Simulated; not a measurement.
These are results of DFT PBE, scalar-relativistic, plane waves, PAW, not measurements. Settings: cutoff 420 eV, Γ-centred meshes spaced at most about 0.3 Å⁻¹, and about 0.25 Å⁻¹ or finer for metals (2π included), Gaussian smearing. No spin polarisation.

Each guess is relaxed in cell and atoms at zero pressure, on a coarse mesh first where it starts far from rest and then on a converged one. The steps can't lower the symmetry of the start, but it can rise. Energies are static (0 K, no zero-point motion).

Two unrelaxed guesses for BiSbS₄:

A.

```yaml
crystal:
  lattice:
    - [0.00000, 4.44331, 4.44331]
    - [4.44331, 0.00000, 4.44331]
    - [4.44331, 4.44331, 0.00000]
  atoms:
    - { symbol: Sb, position: [0.50000, 0.50000, 0.50000] }
    - { symbol: Bi, position: [0.00000, 0.00000, 0.00000] }
    - { symbol: S, position: [0.16691, 0.16691, 0.16691] }
    - { symbol: S, position: [0.16691, 0.16691, 0.49927] }
    - { symbol: S, position: [0.16691, 0.49927, 0.16691] }
    - { symbol: S, position: [0.49927, 0.16691, 0.16691] }
```

B.

```yaml
crystal:
  lattice:
    - [0.00000, 4.27169, 4.27169]
    - [4.27169, 0.00000, 4.27169]
    - [4.27169, 4.27169, 0.00000]
  atoms:
    - { symbol: Sb, position: [0.25000, 0.25000, 0.25000] }
    - { symbol: Bi, position: [0.00000, 0.00000, 0.00000] }
    - { symbol: S, position: [0.12094, 0.62635, 0.62635] }
    - { symbol: S, position: [0.62635, 0.62635, 0.62635] }
    - { symbol: S, position: [0.62635, 0.62635, 0.12094] }
    - { symbol: S, position: [0.62635, 0.12094, 0.62635] }
```

Problem. Where do they end, and which end is lower?

Solution. B ends lower, by 267 meV/atom. A: F-43m at 29.2 Å³/atom → F-43m at 37.3 Å³/atom; B: F-43m at 26.0 Å³/atom → F-43m at 20.2 Å³/atom. Counting S atoms around Bi and Sb (those within 1.25 times the shortest such distance or 1.15 times the sum of covalent radii, 1.27 where that leaves under three; the shortest distance is added where it exceeds 1.18 times the sum of covalent radii), the end of A has Bi 4, Sb 12 from 3.9 Å and the end of B has Bi 12 from 3.3 Å, Sb 12 from 3.3 Å. End of A. Conventional cell: a = 9.641 Å. Around Sb lie 12 S at 3.95 Å (long against the sum of covalent radii); Bi is surrounded by 4 S at 2.51 Å; S is surrounded by 1 Bi at 2.51 Å, 3 S at 2.71 Å and 3 Sb at 3.95 Å. End of B. Conventional cell: a = 7.852 Å. Around Sb lie 12 S at 3.25 Å and 4 Bi at 3.40 Å; around Bi lie 12 S at 3.26 Å and 4 Sb at 3.40 Å; S has 6 S at 2.77–2.79 Å, 3 Sb at 3.25 Å and 3 Bi at 3.26 Å.

Ends held by symmetry can be saddle points. Neither end is the lowest form computed: that has Sb and Bi ordered on cadmium iodide sites, space group P2/m (No. 10) and lies 0.88 eV/atom below the better end. Even the lowest of the cells shown lies +0.76 eV/atom against the elements. Spin–orbit coupling, which can matter for Bi and Sb, is left out. Sb stands nearly free of neighbours here, and without spin polarisation the energy of such atoms comes out too high. Some candidate types were left out of the draw beforehand, so a known form may be missing.
